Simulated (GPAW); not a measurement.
# BAs (Pm-3m) in GPAW: a series of runs

Runs on BAs. Level: PBE. Tasks: relaxation of cell and atoms.

All numbers are computed with GPAW 26.7.0; they aren't measurements. Logs are shortened: lines on timing, memory, paths and dates and some standing lists are left out, and cuts for length are marked. The log counts tension as positive stress, the text compression.

### 1 Starting point

The structure is cubic, space group Pm-3m (No. 221). The conventional cell has a = 2.934 Å, b = 2.934 Å, c = 2.934 Å, α = 90.00°, β = 90.00°, γ = 90.00°. B (site symmetry m-3m) is surrounded by 8 As at 2.54 Å. As (site symmetry m-3m) has 8 B at 2.54 Å as nearest neighbours.

The cell was built by a generator and needn't be a form met in nature.

### 2 Relaxation of cell and atoms, PBE, target pressure 2 GPa, at which the enthalpy is minimised

Contents of run.py:

```python
from ase.filters import FrechetCellFilter
from ase.io import read, write
from ase.optimize import BFGS
from ase.units import GPa
from gpaw import GPAW, PW

atoms = read('BAs.xyz')

calc = GPAW(mode=PW(800),
            xc='PBE',
            kpts={'size': (9, 9, 9), 'gamma': True},
            occupations={'name': 'fermi-dirac', 'width': 0.05},
            nbands=11,
            convergence={'density': 1e-05, 'forces': 0.0001},
            maxiter=150,
            txt='gpaw.txt')
atoms.calc = calc
opt = BFGS(FrechetCellFilter(atoms, scalar_pressure=2 * GPa), trajectory='relax.traj', logfile='-')
done = opt.run(fmax=0.02, steps=60)
calc.write('gs.gpw')
write('result.traj', atoms)
print('Converged:', done)
print('Cell:', atoms.cell.cellpar().round(4))
print('Volume:', round(atoms.get_volume(), 4))
print(atoms.get_scaled_positions().round(5))
```

Contents of BAs.xyz:

```xyz
2
Lattice="2.9343700000 0.0000000000 0.0000000000 0.0000000000 2.9343700000 0.0000000000 0.0000000000 0.0000000000 2.9343700000" Properties=species:S:1:pos:R:3 pbc="T T T"
B      1.4671850000      1.4671850000      1.4671850000
As     0.0000000000      0.0000000000      0.0000000000
```

Potentials or basis: GPAW PAW data sets (gpaw-data 1.2.1), pw.

The run is started by

```bash
$ OMP_NUM_THREADS=1 python run.py
```

gpaw.txt:

```text
__  _  _
 | _ |_)|_||  |
 |__||  | ||/\| - 26.7.0

Input parameters:
  mode=PW(ecut=800.0),
  convergence={'density': 1e-05, 'forces': 0.0001},
  kpts=MonkhorstPack(size=(9, 9, 9), gamma=True),
  maxiter=150,
  nbands=11,
  occupations=Occupations(name='fermi-dirac', width=0.05),
  xc=XC(name='PBE')

Diagonalizing LCAO Hamiltonian
Converting LCAO to pw mode
   .------.
  /|      |
 * |      |
 | | B    |
 | .------.
 |/      /
 As-----*

Atoms  # Å, Bohr magnetons
|   | symbol |        x |        y |        z |    initial magnetic moments |
|---|--------|----------|----------|----------|-----------------------------|
| 0 |      B | 1.467185 | 1.467185 | 1.467185 | ( 0.0000,  0.0000,  0.0000) |
| 1 |     As | 0.000000 | 0.000000 | 0.000000 | ( 0.0000,  0.0000,  0.0000) |

Unit cell  # Å
| periodic |        x |        y |        z |  lengths |    angles |
|----------|----------|----------|----------|----------|-----------|
|      yes | 2.934370 | 0.000000 | 0.000000 | 2.934370 | 90.000000 |
|      yes | 0.000000 | 2.934370 | 0.000000 | 2.934370 | 90.000000 |
|      yes | 0.000000 | 0.000000 | 2.934370 | 2.934370 | 90.000000 |

Number of symmetries: 48
Symmetry operations  # r_c * U_cc + t_c -> r_c
|    | kind |            matrix            |
|----|------|------------------------------|
|  0 |  E   |  1, 0, 0,  0, 1, 0,  0, 0, 1 |
|  1 |  σ   |  1, 0, 0,  0, 1, 0,  0, 0,-1 |
|  2 |  σ   |  1, 0, 0,  0, 0, 1,  0, 1, 0 |
|  3 |  C4  |  1, 0, 0,  0, 0, 1,  0,-1, 0 |
|  4 |  C4  |  1, 0, 0,  0, 0,-1,  0, 1, 0 |
|  5 |  σ   |  1, 0, 0,  0, 0,-1,  0,-1, 0 |
|  6 |  σ   |  1, 0, 0,  0,-1, 0,  0, 0, 1 |
|  7 |  C2  |  1, 0, 0,  0,-1, 0,  0, 0,-1 |
|  8 |  σ   |  0, 1, 0,  1, 0, 0,  0, 0, 1 |
|  9 |  C2  |  0, 1, 0,  1, 0, 0,  0, 0,-1 |
| 10 |  C3  |  0, 1, 0,  0, 0, 1,  1, 0, 0 |
| 11 |  S6  |  0, 1, 0,  0, 0, 1, -1, 0, 0 |
| 12 |  S6  |  0, 1, 0,  0, 0,-1,  1, 0, 0 |
| 13 |  C3  |  0, 1, 0,  0, 0,-1, -1, 0, 0 |
[... 167 lines left out ...]
SCF iterations
|iter     | |      energy | eigst |  dens |force |
|---------|-|-------------|-------|-------|------|
|iter:   1| |   -8.475910 | -0.29 |       |      |
|iter:   2| |   -8.445040 | -2.52 | -1.08 |      |
|iter:   3| |   -8.335933 | -2.68 | -1.13 |      |
|iter:   4| |   -8.335453 | -4.51 | -1.91 |      |
|iter:   5| |   -8.335343c| -4.80 | -2.24 |      |
|iter:   6| |   -8.335345c| -6.49 | -3.31 |      |
|iter:   7| |   -8.335345c| -7.29 | -3.76 |      |
|iter:   8| |   -8.335345c| -8.55c| -4.86 |      |
|iter:   9| |   -8.335345c| -9.36c| -5.40c|      |
|iter:  10| |   -8.335345c|-10.25c| -6.50c|-24.34c|

Converged in 10 steps
Energy contributions relative to reference atoms: (reference = -62172.463167)

Energy contributions:
  Kinetic:           9.501099
  Coulomb:          -7.416893
  Zero:             -0.000804
  External:          0.000000
  Xc:              -10.413729
  Entropy:          -0.010039
  Spinorbit:         0.000000
  ----------------------------
  Free energy:      -8.340365
  Extrapolated:     -8.335345
[... 22 lines left out ...]
Stress tensor  # eV/Ang^3
|         x |         y |         z |
|-----------|-----------|-----------|
| -0.001957 |  0.000000 |  0.000000 |
|  0.000000 | -0.001957 |  0.000000 |
|  0.000000 |  0.000000 | -0.001957 |

Forces  # eV/Ang
|        x |       y |       z |
|----------|---------|---------|
|  0.00000 | 0.00000 | 0.00000 |  # B    0
| -0.00000 | 0.00000 | 0.00000 |  # As   1

Interpolating wave functions to new cell

           B

       As

Atoms  # Å, Bohr magnetons
|   | symbol |         x |        y |        z |    initial magnetic moments |
|---|--------|-----------|----------|----------|-----------------------------|
| 0 |      B |  1.465792 | 1.465792 | 1.465792 | ( 0.0000,  0.0000,  0.0000) |
| 1 |     As | -0.000000 | 0.000000 | 0.000000 | ( 0.0000,  0.0000,  0.0000) |

Unit cell  # Å
| periodic |         x |         y |        z |  lengths |    angles |
|----------|-----------|-----------|----------|----------|-----------|
|      yes |  2.931584 | -0.000000 | 0.000000 | 2.931584 | 90.000000 |
|      yes | -0.000000 |  2.931584 | 0.000000 | 2.931584 | 90.000000 |
|      yes |  0.000000 |  0.000000 | 2.931584 | 2.931584 | 90.000000 |

Number of symmetries: 48
Symmetry operations  # r_c * U_cc + t_c -> r_c
|    | kind |            matrix            |
|----|------|------------------------------|
|  0 |  E   |  1, 0, 0,  0, 1, 0,  0, 0, 1 |
|  1 |  σ   |  1, 0, 0,  0, 1, 0,  0, 0,-1 |
|  2 |  σ   |  1, 0, 0,  0, 0, 1,  0, 1, 0 |
|  3 |  C4  |  1, 0, 0,  0, 0, 1,  0,-1, 0 |
|  4 |  C4  |  1, 0, 0,  0, 0,-1,  0, 1, 0 |
|  5 |  σ   |  1, 0, 0,  0, 0,-1,  0,-1, 0 |
|  6 |  σ   |  1, 0, 0,  0,-1, 0,  0, 0, 1 |
|  7 |  C2  |  1, 0, 0,  0,-1, 0,  0, 0,-1 |
|  8 |  σ   |  0, 1, 0,  1, 0, 0,  0, 0, 1 |
|  9 |  C2  |  0, 1, 0,  1, 0, 0,  0, 0,-1 |
| 10 |  C3  |  0, 1, 0,  0, 0, 1,  1, 0, 0 |
| 11 |  S6  |  0, 1, 0,  0, 0, 1, -1, 0, 0 |
| 12 |  S6  |  0, 1, 0,  0, 0,-1,  1, 0, 0 |
| 13 |  C3  |  0, 1, 0,  0, 0,-1, -1, 0, 0 |
[... 167 lines left out ...]
SCF iterations
|iter     | |      energy | eigst |  dens |force |
|---------|-|-------------|-------|-------|------|
|iter:   1| |   -8.335260 | -3.63 |       |      |
|iter:   2| |   -8.335239 | -6.47 | -2.75 |      |
|iter:   3| |   -8.335117c| -5.76 | -2.78 |      |
|iter:   4| |   -8.335113c| -6.76 | -3.46 |      |
|iter:   5| |   -8.335111c| -8.00c| -4.10 |      |
|iter:   6| |   -8.335111c| -7.59c| -4.48 |      |
|iter:   7| |   -8.335111c| -8.34c| -5.55c|      |
|iter:   8| |   -8.335111c| -9.48c| -6.10c|-24.11c|

Converged in 8 steps
Energy contributions relative to reference atoms: (reference = -62172.463167)

Energy contributions:
  Kinetic:           9.702225
  Coulomb:          -7.563445
  Zero:             -0.000939
  External:          0.000000
  Xc:              -10.467958
  Entropy:          -0.009988
  Spinorbit:         0.000000
  ----------------------------
  Free energy:      -8.340105
  Extrapolated:     -8.335111
[... 22 lines left out ...]
Stress tensor  # eV/Ang^3
|         x |         y |         z |
|-----------|-----------|-----------|
| -0.003791 | -0.000000 |  0.000000 |
| -0.000000 | -0.003791 |  0.000000 |
|  0.000000 |  0.000000 | -0.003791 |

Forces  # eV/Ang
|        x |        y |        z |
|----------|----------|----------|
| -0.00000 | -0.00000 | -0.00000 |  # B    0
|  0.00000 |  0.00000 |  0.00000 |  # As   1

Interpolating wave functions to new cell

           B

       As

Atoms  # Å, Bohr magnetons
|   | symbol |        x |        y |         z |    initial magnetic moments |
|---|--------|----------|----------|-----------|-----------------------------|
| 0 |      B | 1.459314 | 1.459314 |  1.459314 | ( 0.0000,  0.0000,  0.0000) |
| 1 |     As | 0.000000 | 0.000000 | -0.000000 | ( 0.0000,  0.0000,  0.0000) |

Unit cell  # Å
| periodic |         x |         y |        z |  lengths |    angles |
|----------|-----------|-----------|----------|----------|-----------|
|      yes |  2.918628 | -0.000000 | 0.000000 | 2.918628 | 90.000000 |
|      yes | -0.000000 |  2.918628 | 0.000000 | 2.918628 | 90.000000 |
|      yes | -0.000000 |  0.000000 | 2.918628 | 2.918628 | 90.000000 |

Number of symmetries: 48
Symmetry operations  # r_c * U_cc + t_c -> r_c
|    | kind |            matrix            |
|----|------|------------------------------|
|  0 |  E   |  1, 0, 0,  0, 1, 0,  0, 0, 1 |
|  1 |  σ   |  1, 0, 0,  0, 1, 0,  0, 0,-1 |
|  2 |  σ   |  1, 0, 0,  0, 0, 1,  0, 1, 0 |
|  3 |  C4  |  1, 0, 0,  0, 0, 1,  0,-1, 0 |
|  4 |  C4  |  1, 0, 0,  0, 0,-1,  0, 1, 0 |
|  5 |  σ   |  1, 0, 0,  0, 0,-1,  0,-1, 0 |
|  6 |  σ   |  1, 0, 0,  0,-1, 0,  0, 0, 1 |
|  7 |  C2  |  1, 0, 0,  0,-1, 0,  0, 0,-1 |
|  8 |  σ   |  0, 1, 0,  1, 0, 0,  0, 0, 1 |
|  9 |  C2  |  0, 1, 0,  1, 0, 0,  0, 0,-1 |
| 10 |  C3  |  0, 1, 0,  0, 0, 1,  1, 0, 0 |
| 11 |  S6  |  0, 1, 0,  0, 0, 1, -1, 0, 0 |
| 12 |  S6  |  0, 1, 0,  0, 0,-1,  1, 0, 0 |
| 13 |  C3  |  0, 1, 0,  0, 0,-1, -1, 0, 0 |
[... 167 lines left out ...]
SCF iterations
|iter     | |      energy | eigst |  dens |force |
|---------|-|-------------|-------|-------|------|
|iter:   1| |   -8.335013 | -2.29 |       |      |
|iter:   2| |   -8.334632 | -5.14 | -2.08 |      |
|iter:   3| |   -8.332362c| -4.43 | -2.11 |      |
|iter:   4| |   -8.332272c| -5.42 | -2.79 |      |
|iter:   5| |   -8.332259c| -6.65 | -3.43 |      |
|iter:   6| |   -8.332260c| -7.00 | -3.81 |      |
|iter:   7| |   -8.332260c| -8.52c| -4.90 |      |
|iter:   8| |   -8.332260c| -9.40c| -5.41c|      |
|iter:   9| |   -8.332260c|-10.49c| -6.76c|-24.78c|

Converged in 9 steps
Energy contributions relative to reference atoms: (reference = -62172.463167)

Energy contributions:
  Kinetic:          10.637792
  Coulomb:          -8.241734
  Zero:             -0.001572
  External:          0.000000
  Xc:              -10.721897
  Entropy:          -0.009699
  Spinorbit:         0.000000
  ----------------------------
  Free energy:      -8.337109
  Extrapolated:     -8.332260
[... 22 lines left out ...]
Stress tensor  # eV/Ang^3
|         x |         y |         z |
|-----------|-----------|-----------|
| -0.012457 | -0.000000 |  0.000000 |
| -0.000000 | -0.012457 |  0.000000 |
|  0.000000 |  0.000000 | -0.012457 |

Forces  # eV/Ang
|       x |       y |        z |
|---------|---------|----------|
| 0.00000 | 0.00000 | -0.00000 |  # B    0
| 0.00000 | 0.00000 |  0.00000 |  # As   1

# Writing to gs.gpw (mode='')
```

It took 19 s on 1 thread of Arm Neoverse V1, shared host; peak memory 0.19 GiB.

What came out:

* Free energy: -8.3371 eV
* Relaxed volume: 12.43 Å³/atom
* Relaxed cell: a = 2.919 Å, b = 2.919 Å, c = 2.919 Å, α = 90.00°, β = 90.00°, γ = 90.00°
* Space group after relaxing (to 0.05 Å): Pm-3m (No. 221)
* Energy change on relaxing (the enthalpy is what falls): +1.5 meV/atom
* Ionic steps: 3
* Pressure after relaxing: 2.0 GPa
* Band gap on the k mesh: none (metal or under the smearing width)

Step by step:
| step | energy change (eV) | largest force (eV/Å) | pressure (GPa) | volume (Å³) |
| --- | --- | --- | --- | --- |
| 1 | 0.0000 | 0.0000 | 0.31 | 25.27 |
| 2 | 0.0002 | 0.0000 | 0.61 | 25.19 |
| 3 | 0.0031 | 0.0000 | 2.00 | 24.86 |

Final structure:
```
B As
1.0
     2.91863    0.00000    0.00000
     0.00000    2.91863    0.00000
     0.00000    0.00000    2.91863
B As
1 1
Direct
  0.50000 0.50000 0.50000
  0.00000 0.00000 0.00000
```

Caveat: the real-space grid changes only in steps as the cell moves.

### 3 Relaxation of cell and atoms, PBE, target pressure 5 GPa, at which the enthalpy is minimised

run.py: that of step 2 with these lines changed.

```diff
@@ -1,3 +1,4 @@
+from ase import Atoms
 from ase.filters import FrechetCellFilter
-from ase.io import read, write
+from ase.io import write
 from ase.optimize import BFGS
@@ -6,3 +7,9 @@
 
-atoms = read('BAs.xyz')
+atoms = Atoms(['B', 'As'],
+              cell=[[2.93437, 0.0, 0.0],
+                    [0.0, 2.93437, 0.0],
+                    [0.0, 0.0, 2.93437]],
+              scaled_positions=[[0.5, 0.5, 0.5],
+                                [0.0, 0.0, 0.0]],
+              pbc=True)
 
@@ -17,3 +24,3 @@
 atoms.calc = calc
-opt = BFGS(FrechetCellFilter(atoms, scalar_pressure=2 * GPa), trajectory='relax.traj', logfile='-')
+opt = BFGS(FrechetCellFilter(atoms, scalar_pressure=5 * GPa), trajectory='relax.traj', logfile='-')
 done = opt.run(fmax=0.02, steps=60)
```

Potentials or basis: GPAW PAW data sets (gpaw-data 1.2.1), pw.

The run is started by

```bash
$ OMP_NUM_THREADS=1 python run.py
```

Run time: 19 s. Hardware: 1 thread of Arm Neoverse V1, shared host; peak memory 0.18 GiB.

The run converged. Its results:

```
Free energy                                            : -8.3215 eV
Relaxed volume                                         : 12.09 Å³/atom
Relaxed cell                                           : a = 2.892 Å, b = 2.892 Å, c = 2.892 Å, α = 90.00°, β = 90.00°, γ = 90.00°
Space group after relaxing (to 0.05 Å)                 : Pm-3m (No. 221)
Energy change on relaxing (the enthalpy is what falls) : +9.2 meV/atom
Ionic steps                                            : 3
Pressure after relaxing                                : 5.2 GPa
Band gap on the k mesh                                 : none (metal or under the smearing width)
```

The path:
```
step  energy change (eV)  largest force (eV/Å)  pressure (GPa)  volume (Å³)
   1              0.0000                0.0000            0.31        25.27
   2              0.0010                0.0000            1.13        25.07
   3              0.0185                0.0000            5.25        24.19
```

Final structure:
```yaml
crystal:
  lattice:
    - [2.89199, 0.00000, 0.00000]
    - [0.00000, 2.89199, 0.00000]
    - [0.00000, 0.00000, 2.89199]
  atoms:
    - { symbol: B, position: [0.50000, 0.50000, 0.50000] }
    - { symbol: As, position: [0.00000, 0.00000, 0.00000] }
```

Levels at points of the mesh, in eV from the Fermi level:
| k point | band 1 | band 2 | band 3 | band 4 | band 5 | band 6 | band 7 | band 8 |
| --- | --- | --- | --- | --- | --- | --- | --- | --- |
| (0.00, 0.00, 0.00) | -16.08 | -0.78 | -0.78 | -0.78 | 0.25 | 5.74 | 5.74 | 9.88 |

Caveat: the real-space grid changes only in steps as the cell moves.

### 4 Relaxation of cell and atoms, PBE, target pressure 10 GPa, at which the enthalpy is minimised

Contents of run.py:

```python
from ase.filters import FrechetCellFilter
from ase.io import read, write
from ase.optimize import BFGS
from ase.units import GPa
from gpaw import GPAW, PW

atoms = read('BAs.xyz')

calc = GPAW(mode=PW(800),
            xc='PBE',
            kpts={'size': (9, 9, 9), 'gamma': True},
            occupations={'name': 'fermi-dirac', 'width': 0.05},
            nbands=11,
            convergence={'density': 1e-05, 'forces': 0.0001},
            maxiter=150,
            txt='gpaw.txt')
atoms.calc = calc
opt = BFGS(FrechetCellFilter(atoms, scalar_pressure=10 * GPa), trajectory='relax.traj', logfile='-')
done = opt.run(fmax=0.02, steps=60)
calc.write('gs.gpw')
write('result.traj', atoms)
print('Converged:', done)
print('Cell:', atoms.cell.cellpar().round(4))
print('Volume:', round(atoms.get_volume(), 4))
print(atoms.get_scaled_positions().round(5))
```

BAs.xyz is that of step 2.

The run is started by

```bash
$ OMP_NUM_THREADS=1 python run.py
```

Run time: 26 s. Hardware: 1 thread of Arm Neoverse V1, shared host; peak memory 0.2 GiB.

It converged, with:

```yaml
Free_energy: -8.2827 eV
Relaxed_volume: 11.69 Å³/atom
Relaxed_cell: a = 2.859 Å, b = 2.859 Å, c = 2.859 Å, α = 90.00°, β = 90.00°, γ = 90.00°
Space_group_after_relaxing_to_0.05_Å: Pm-3m (No. 221)
Energy_change_on_relaxing_the_enthalpy_is_what_falls: +28.7 meV/atom
Ionic_steps: 4
Pressure_after_relaxing: 9.9 GPa
Band_gap_on_the_k_mesh: none (metal or under the smearing width)
```

The path:
```csv
step,energy change (eV),largest force (eV/Å),pressure (GPa),volume (Å³)
1,0.0000,0.0000,0.31,25.27
2,0.0032,0.0000,2.02,24.86
3,0.0708,0.0000,11.21,23.18
4,0.0573,0.0000,9.92,23.38
```

Final structure:
```xyz
2
Lattice="2.8594 0.0000 0.0000 0.0000 2.8594 0.0000 0.0000 0.0000 2.8594" Properties=species:S:1:pos:R:3 pbc="T T T"
B     1.4297    1.4297    1.4297
As    0.0000    0.0000    0.0000
```

Levels at points of the mesh, in eV from the Fermi level:
```tsv
k point	band 1	band 2	band 3	band 4	band 5	band 6	band 7	band 8
(0.00, 0.00, 0.00)	-16.43	-0.84	-0.84	-0.84	0.56	5.69	5.69	10.25
```

Caveat: the real-space grid changes only in steps as the cell moves.

### 5 Relaxation of cell and atoms, PBE, target pressure 20 GPa, at which the enthalpy is minimised

run.py: that of step 4 with these lines changed.

```diff
@@ -1,3 +1,4 @@
+from ase import Atoms
 from ase.filters import FrechetCellFilter
-from ase.io import read, write
+from ase.io import write
 from ase.optimize import BFGS
@@ -6,3 +7,9 @@
 
-atoms = read('BAs.xyz')
+atoms = Atoms(['B', 'As'],
+              cell=[[2.93437, 0.0, 0.0],
+                    [0.0, 2.93437, 0.0],
+                    [0.0, 0.0, 2.93437]],
+              scaled_positions=[[0.5, 0.5, 0.5],
+                                [0.0, 0.0, 0.0]],
+              pbc=True)
 
@@ -17,3 +24,3 @@
 atoms.calc = calc
-opt = BFGS(FrechetCellFilter(atoms, scalar_pressure=10 * GPa), trajectory='relax.traj', logfile='-')
+opt = BFGS(FrechetCellFilter(atoms, scalar_pressure=20 * GPa), trajectory='relax.traj', logfile='-')
 done = opt.run(fmax=0.02, steps=60)
```

The run is started by

```bash
$ OMP_NUM_THREADS=1 python run.py
```

Run time: 30 s. Hardware: 1 thread of Arm Neoverse V1, shared host; peak memory 0.21 GiB.

Results (log left out):

```
Free energy                                            : -8.1541 eV
Relaxed volume                                         : 11.00 Å³/atom
Relaxed cell                                           : a = 2.802 Å, b = 2.802 Å, c = 2.802 Å, α = 90.00°, β = 90.00°, γ = 90.00°
Space group after relaxing (to 0.05 Å)                 : Pm-3m (No. 221)
Energy change on relaxing (the enthalpy is what falls) : +92.6 meV/atom
Ionic steps                                            : 5
Pressure after relaxing                                : 20.0 GPa
Band gap on the k mesh                                 : none (metal or under the smearing width)
```

The path:
```tsv
step	energy change (eV)	largest force (eV/Å)	pressure (GPa)	volume (Å³)
1	0.0000	0.0000	0.31	25.27
2	0.0110	0.0000	3.95	24.44
3	0.2399	0.0000	23.60	21.59
4	0.1797	0.0000	19.61	22.04
5	0.1853	0.0000	19.99	21.99
```

Final structure:
```cif
data_structure
_symmetry_space_group_name_H-M 'P 1'
_symmetry_Int_Tables_number 1
_cell_length_a 2.8017
_cell_length_b 2.8017
_cell_length_c 2.8017
_cell_angle_alpha 90.000
_cell_angle_beta 90.000
_cell_angle_gamma 90.000
_cell_volume 21.99
loop_
_atom_site_label
_atom_site_type_symbol
_atom_site_fract_x
_atom_site_fract_y
_atom_site_fract_z
_atom_site_occupancy
B1 B 0.50000 0.50000 0.50000 1
As1 As 0.00000 0.00000 0.00000 1
```

Levels at points of the mesh, in eV from the Fermi level:
```
           k point  band 1  band 2  band 3  band 4  band 5  band 6  band 7  band 8  band 9
(0.00, 0.00, 0.00)  -17.12   -0.96   -0.96   -0.96    1.13    5.59    5.59   10.92   10.92
```

Caveat: the real-space grid changes only in steps as the cell moves.

### 6 For comparison

An earlier run on the cell as given: functional PBE; potentials or basis GPAW PAW data sets (gpaw-data 1.2.1); cutoff 800 eV; basis pw; k mesh 9 × 9 × 9; occupations fermi-dirac, width 0.05 eV; no spin polarisation.

- Pressure: 0.3 GPa
- Band gap on the k mesh: none (metal or under the smearing width)

### 7 Summary

| task | cell | optimizer | fmax | max steps | target pressure | convergence | gap on the mesh (eV) | pressure (GPa) |
| --- | --- | --- | --- | --- | --- | --- | --- | --- |
| relaxation of cell and atoms | relaxed to 2 GPa | BFGS | 0.02 eV/Å | 60 | 2 GPa | density=1e-05 forces=0.0001 | none | 2.0 |
| relaxation of cell and atoms | relaxed to 5 GPa | BFGS | 0.02 eV/Å | 60 | 5 GPa | density=1e-05 forces=0.0001 | none | 5.2 |
| relaxation of cell and atoms | relaxed to 10 GPa | BFGS | 0.02 eV/Å | 60 | 10 GPa | density=1e-05 forces=0.0001 | none | 9.9 |
| relaxation of cell and atoms | relaxed to 20 GPa | BFGS | 0.02 eV/Å | 60 | 20 GPa | density=1e-05 forces=0.0001 | none | 20.0 |
| single point | as given | - | - | - | - | - | none | 0.3 |

Alike in all rows: level PBE; potentials or basis GPAW PAW data sets (gpaw-data 1.2.1), pw; no spin polarisation; k mesh 9 × 9 × 9; cutoff (eV) 800; smearing fermi-dirac 0.05 eV.

Caveats: the real-space grid changes only in steps as the cell moves (some runs).

Total energies depend on the potentials used, so only differences within one code and one set of settings carry meaning.
